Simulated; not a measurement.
**(111) slab of diamond, 16.9 Å thick as cut, ended by OH**

PAW, plane waves, no spin–orbit coupling unless named; atoms relaxed with PBEsol, the curve by HSE06. The curve holds the local part of the PAW potentials, so its shape inside matter depends on the files.

```xyz
22
Lattice="1.7769 -1.7769 0.0000 0.0000 1.7769 -1.7769 18.7219 18.7219 18.7219" Properties=species:S:1:pos:R:3 pbc="T T T"
C    14.2508   14.2414   14.2449
C     8.9108    7.1388    5.3633
C    12.4640   10.6914    8.9170
C     6.2356    4.4771    2.7006
C     9.7992    8.0271    6.2518
C    13.3524   11.5796    9.8055
C     5.3515    5.3643    3.5880
C     8.9106    8.9153    7.1401
C    12.4639   12.4679   10.6938
C     6.2452    6.2510    4.4750
C     9.7990    9.8035    8.0287
C    13.3523   13.3560   11.5821
C     7.1340    5.3625    5.3635
C    10.6873    8.9149    8.9170
C    14.2412   12.4675   12.4707
C     8.0225    6.2506    6.2519
C    11.5757    9.8031    9.8055
C    15.1348   13.3542   13.3576
O    15.1153   15.0301   15.0340
O     5.3710    3.6888    1.9113
H    16.2955   15.5931   13.8226
H     4.1909    3.1284    3.1200
```

Planar mean of the electrostatic potential energy along the normal, from the vacuum level:

```
z (Å)  v (eV)
 0.00    0.00
 0.29    0.00
 0.72    0.00
 1.01    0.00
 1.30    0.00
 1.73    0.00
 2.02    0.00
 2.31    0.00
 2.74    0.00
 3.03    0.00
 3.31    0.00
 3.75    0.00
 4.04    0.00
 4.32   -0.02
 4.76   -0.09
 5.04   -0.27
 5.33   -0.87
 5.76   -6.39
 6.05  -13.76
 6.34  -14.19
 6.77   -8.87
 7.06   -6.40
 7.35  -12.70
 7.78  -23.78
 8.07  -25.46
 8.36  -20.70
 8.79   -9.09
 9.08   -6.70
 9.37  -11.65
 9.80  -23.15
10.09  -25.76
10.38  -21.66
10.81   -9.91
11.10   -6.61
11.39  -10.74
11.82  -22.44
12.11  -25.82
12.39  -22.45
12.83  -10.76
13.12   -6.62
13.40   -9.90
13.84  -21.66
14.12  -25.77
14.41  -23.17
14.84  -11.66
15.13   -6.72
15.42   -9.14
15.85  -20.84
16.14  -25.64
16.43  -23.82
16.86  -12.60
17.15   -6.91
17.44   -8.46
17.87  -19.98
18.16  -25.40
18.45  -24.38
18.88  -13.56
19.17   -7.21
19.46   -7.88
19.89  -19.09
20.18  -25.07
20.47  -24.85
20.90  -14.53
21.19   -7.62
21.47   -7.41
21.91  -18.17
22.19  -24.63
22.48  -25.22
22.92  -15.52
23.20   -8.14
23.49   -7.03
23.92  -17.13
24.21  -23.94
24.50  -25.39
24.93  -16.66
25.22   -8.61
25.51   -6.91
25.94  -12.94
26.23  -14.79
26.52  -10.53
26.95   -1.47
27.24   -0.46
27.53   -0.15
27.96   -0.03
28.25   -0.01
28.54    0.00
28.97    0.00
29.26    0.00
29.54    0.00
29.98    0.00
30.27    0.00
30.55    0.00
30.99    0.00
31.27    0.00
31.56    0.00
31.99    0.00
32.28    0.00
```

How far below the vacuum level do the top filled and the lowest empty level lie, by each functional?

PBEsol: 4.32 and 0.71 eV (gap 3.62 eV, a 6×6×1 mesh); HSE06: 5.25 and 0.49 eV (gap 4.76 eV, a 4×4×1 mesh); r²SCAN: 4.52 and 0.37 eV (gap 4.14 eV, a 4×4×1 mesh). Either level can be a surface state and not a band edge of the crystal.

The hydroxyl groups lie almost flat, each hydrogen leaning between neighbouring oxygens, which suggests weak, strongly bent hydrogen bonds. This tilt matters for the level positions: the C–O dipole, negative end outwards, binds electrons more strongly, while the O–H dipole opposes it only through its small component along the normal.

All three functionals put the lowest empty level below vacuum, but that doesn't establish a positive electron affinity for diamond. The HSE06 gap of 4.76 eV is smaller than the known bulk gap, whereas confinement in a thin slab should widen it. The lowest empty level is therefore probably a surface state, with O–H antibonding and diffuse, vacuum-like character, lying beneath the crystal's conduction edge. With the highest filled level only 5.25 eV below vacuum, the bulk conduction edge may lie close to the vacuum level or even above it. From PBEsol to HSE06 the gap opens mainly by lowering of the filled level, as expected when exact exchange binds occupied states more strongly. The sign of the bulk affinity remains open.

Timing: 6 timed runs behind this (inputs of 2 to 22 atoms) needed 2 to 48 s of wall time each (median 5.6 s), on one NVIDIA GB300 GPU, with 8 threads of Arm Neoverse V2. Of these: PBEsol single point (2 atoms), 2 s; r2SCAN single point (2 runs, 2 to 22 atoms), 2.4 s each; HSE06 single point (2 runs, 2 to 22 atoms), 10 to 48 s each. This isn't a like-for-like benchmark. The hosts were shared, so the times are rough. The program was a development build.
